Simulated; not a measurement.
# Ge4IrW: computed properties

The calculation used DFT PBE, scalar-relativistic, plane waves, PAW.

Cutoff 420 eV; k points 12×12×6 on the computed 6-atom cell (Γ-centred); Gaussian smearing, width 0.10 eV; no spin polarisation.

The structure is relaxed at this level of theory with its symmetry kept, and needn't be the ground state of this composition.

```xyz
6
Lattice="3.9023 0.0000 0.0000 -1.9511 3.3795 0.0000 0.0000 0.0000 8.2764" Properties=species:S:1:pos:R:3 pbc="T T T"
Ge    0.0000    0.0000    5.4916
Ge    1.9511    1.1265    6.9720
Ge    1.9511    1.1265    1.3044
Ge    0.0000    0.0000    2.7847
Ir    0.0000    0.0000    0.0000
W     1.9511    1.1265    4.1382
```

(1) Formation energy from the elements' standard states (uncorrected)?

(2) Kohn–Sham band gap?

(3) Density of states at the Fermi level?

(4) Orbital (Löwdin) character within 0.5 eV of the Fermi level?

(5) Bader charge by site (e)?

Spin-orbit coupling is left out, which matters for the bands of heavy elements.

## Answers

(1) +0.290 eV/atom.

(2) none (metal).

(3) 5.0 states/eV per cell.

(4) W 5d 39 %, Ge 4p 20 %, Ir 5d 19 %, Ge 4s 15 %.

(5) Ge (2 in the cell) -0.16, Ge (2 in the cell) 0.32, Ir (1 in the cell) -0.76, W (1 in the cell) 0.44.

Another cell of Ge4IrW relaxed alike, in P-6m2, lies 136 meV/atom lower, so this cell isn't the stable form at this level.

The cell was found from a structure generator's guess, not taken from experiment. Löwdin shares on free-atom orbitals overweight diffuse shells.

Wall times with 6 atoms in the input, where recorded: PBE cell relaxation (2 runs), 3.1 to 3.6 min each; PBE single point, 3.9 min. They ran on one thread of Intel Xeon at 2.7 GHz. Launch command: `dft run input.yaml --threads 1 --pin off --max-ram 2560MiB --backend cpu --events-out ev --progress --plain --runs-dir out`. The times give a sense of scale, and aren't a controlled comparison. The hosts were shared, and the program was a development build.
